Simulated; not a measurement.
**Sn started on a Mg site and Sn started on a Mg site, 5.91 Å apart on the ideal sites in spinel MgGa2O4, 56 atoms, charge 0**

Computed with DFT, PBEsol, PAW, plane waves.

Command:

```sh
dft run in.yaml --threads 7 --pin off --max-ram 13300MiB --runs-dir r --events-out ev --progress --plain
```

The input less its lattice and atoms:

```yaml
crystal:
  symmetry: { detect: false }
kpoints:
  mp_grid: { grid: [1, 1, 1], shift: [0.25, 0.25, 0.25] }
hamiltonian:
  xc: pbesol
scf:
  occupations: { method: fermi_dirac, width: 0.01 }
relax:
  f_tol: 0.03
  max_steps: 80
  escape_saddle: false
  adjacent_minimum: "off"
output:
  forces: true
  eigenvalues: true
  populations: true
```

Start:

```
Sn Ga O Mg
1.0
     8.35997    0.00000    0.00000
     0.00000    8.35997    0.00000
     0.00000    0.00000    8.35997
Sn Ga O Mg
2 16 32 6
Direct
  0.87611 0.37752 0.37518
  0.37479 0.87055 0.37847
  0.49699 0.00046 0.00147
  0.75117 0.24744 0.00116
  0.75108 0.99989 0.25421
  0.00122 0.49888 0.00005
  0.24847 0.75322 0.99970
  0.99974 0.00018 0.49777
  0.49811 0.50116 0.49854
  0.25549 0.24900 0.50155
  0.24772 0.49707 0.25260
  0.50232 0.24718 0.25157
  0.75446 0.74684 0.50328
  0.25104 0.99971 0.74718
  0.74766 0.49909 0.74896
  0.99743 0.75110 0.24973
  0.00216 0.24971 0.75020
  0.50018 0.75208 0.74921
  0.51320 0.01240 0.24172
  0.73764 0.23667 0.23933
  0.51233 0.23763 0.01094
  0.73808 0.00945 0.01576
  0.01155 0.51265 0.23598
  0.23331 0.74244 0.23536
  0.00829 0.73814 0.01382
  0.24083 0.50994 0.01203
  0.00851 0.01363 0.73974
  0.24411 0.23866 0.73877
  0.00958 0.23731 0.50896
  0.23774 0.01462 0.51171
  0.26330 0.26369 0.26591
  0.48462 0.48178 0.25528
  0.49301 0.26293 0.48658
  0.26365 0.48991 0.48863
  0.50817 0.51401 0.73431
  0.74017 0.73530 0.74002
  0.50992 0.73520 0.51340
  0.73183 0.51380 0.51349
  0.76007 0.76214 0.26193
  0.98885 0.98916 0.26088
  0.98959 0.76460 0.48770
  0.75969 0.99053 0.48859
  0.76410 0.26169 0.76317
  0.99361 0.48950 0.76708
  0.99053 0.26053 0.98766
  0.75688 0.48695 0.99623
  0.26199 0.75919 0.75872
  0.48778 0.98579 0.76124
  0.49236 0.76376 0.98871
  0.26342 0.98334 0.98757
  0.37416 0.37097 0.87638
  0.12709 0.12399 0.12760
  0.87414 0.87125 0.87524
  0.62077 0.62418 0.12883
  0.62685 0.12798 0.62604
  0.12265 0.62178 0.62312
```

Steps:

```
 step  energy less the first (eV)  largest force component (eV/Å)
start                       0.000                           2.038
    1                      -1.582                           0.899
    2                      -2.001                           0.448
    3                      -2.026                           0.302
    4                      -2.110                           0.278
    5                      -2.143                           0.115
    6                      -2.146                           0.012
    7                      -2.146                           0.012
```

A structure on the way, about -2.00 eV from the start:

```
Sn Ga O Mg
1.0
     8.35997    0.00000    0.00000
     0.00000    8.35997    0.00000
     0.00000    0.00000    8.35997
Sn Ga O Mg
2 16 32 6
Direct
  0.87564 0.37698 0.37586
  0.37555 0.87358 0.37357
  0.50212 0.00225 0.99311
  0.74911 0.24769 0.99313
  0.75345 0.99677 0.24480
  0.00246 0.50137 0.99099
  0.24761 0.74787 0.99236
  0.99728 0.99640 0.50665
  0.49571 0.49805 0.50814
  0.25347 0.25176 0.50657
  0.25263 0.49572 0.24303
  0.49827 0.25339 0.24434
  0.75371 0.75201 0.50816
  0.24822 0.00107 0.75798
  0.74649 0.50091 0.75943
  0.99646 0.75218 0.24242
  0.00151 0.24700 0.75799
  0.50119 0.74870 0.75930
  0.52125 0.02121 0.22304
  0.73182 0.23031 0.22333
  0.50958 0.24061 0.00306
  0.74185 0.00951 0.00295
  0.02024 0.51926 0.22010
  0.22853 0.72844 0.22169
  0.00862 0.74097 0.00132
  0.24134 0.50858 0.00255
  0.00937 0.00757 0.74714
  0.24096 0.23994 0.74732
  0.01969 0.22900 0.52839
  0.23158 0.01783 0.52859
  0.26144 0.26028 0.26081
  0.48765 0.48787 0.26249
  0.48826 0.26160 0.48998
  0.26031 0.48782 0.48859
  0.50860 0.50869 0.74875
  0.74180 0.74086 0.74797
  0.51992 0.73205 0.52997
  0.72848 0.51902 0.53058
  0.76200 0.76131 0.26278
  0.98902 0.98841 0.26218
  0.98870 0.76116 0.49015
  0.76168 0.98736 0.49072
  0.76095 0.26024 0.76125
  0.98768 0.48759 0.76025
  0.98985 0.26000 0.98947
  0.76206 0.48724 0.98956
  0.26005 0.76156 0.76152
  0.48865 0.98967 0.76176
  0.48855 0.76231 0.98998
  0.26079 0.99010 0.98974
  0.37479 0.37388 0.87579
  0.12482 0.12428 0.12653
  0.87464 0.87528 0.87549
  0.62515 0.62427 0.12628
  0.62468 0.12477 0.62445
  0.12431 0.62402 0.62492
```

End:

```xyz
56
Lattice="8.3600 0.0000 0.0000 0.0000 8.3600 0.0000 0.0000 0.0000 8.3600" Properties=species:S:1:pos:R:3 pbc="T T T"
Sn    7.3913    3.2068    3.2925
Sn    3.1486    7.3119    2.9932
Ga    4.2250    0.0445    8.3531
Ga    6.2895    2.1061    8.3073
Ga    6.3664    0.0449    2.0657
Ga    0.0089    4.1850    8.2419
Ga    2.0623    6.2422    8.3428
Ga    0.0306    8.2394    4.2406
Ga    4.0639    4.2054    4.2451
Ga    2.1550    2.0391    4.2214
Ga    2.0572    4.0928    2.0254
Ga    4.2268    2.1874    2.0649
Ga    6.2232    6.3310    4.2254
Ga    2.0966    8.3496    6.3619
Ga    6.2192    4.1952    6.2924
Ga    8.2712    6.2346    2.0244
Ga    0.0195    2.0346    6.2907
Ga    4.1750    6.2709    6.3681
O     4.4712    0.2945    1.9254
O     6.2440    2.0599    1.9325
O     4.3085    2.0468    0.0675
O     6.2274    0.1246    0.0685
O     0.0731    4.2494    1.7984
O     1.8183    6.0019    1.9157
O     0.0645    6.1772    0.0320
O     2.0009    4.2438    0.0329
O     0.1095    0.0392    6.2337
O     2.0203    1.9755    6.2164
O     0.2376    1.7724    4.3530
O     2.0345    0.0393    4.4117
O     2.2034    2.1507    2.1911
O     4.0537    4.1196    2.1997
O     4.1008    2.1996    4.0913
O     2.1370    4.0490    4.0764
O     4.2238    4.2829    6.2380
O     6.1613    6.1965    6.2201
O     4.2256    6.2059    4.4238
O     5.9575    4.4127    4.3560
O     6.3310    6.3813    2.1926
O     8.3000    8.2314    2.1978
O     8.2307    6.3132    4.0769
O     6.3819    8.2775    4.0907
O     6.3751    2.1903    6.3266
O     8.2405    4.0564    6.3096
O     8.2817    2.1705    8.2366
O     6.3546    4.0982    8.2375
O     2.1733    6.3506    6.3974
O     4.1022    8.2791    6.4083
O     4.0797    6.3933    8.3219
O     2.2153    8.2583    8.3197
Mg    3.1353    3.1140    7.3181
Mg    1.0443    1.0348    1.0464
Mg    7.2987    7.3148    7.3180
Mg    5.2175    5.2213    1.0469
Mg    5.2222    1.0393    5.2306
Mg    1.0362    5.2130    5.2270
```

The run converged.

Time: 44 s of wall time on 7 threads of a Neoverse-V2 processor, on a host shared with other runs; peak host memory 1.5 GiB.

(1) How much energy did the relaxation gain, and which atom moved most?

The one k point has no symmetry partners, which can distort the end along one axis.

## Answers

(1) 2.15 eV in 7 steps, from a start with small random displacements; atom 29 (O) moved 0.28 Å, the median atom 0.08 Å (drift of the whole cell removed).
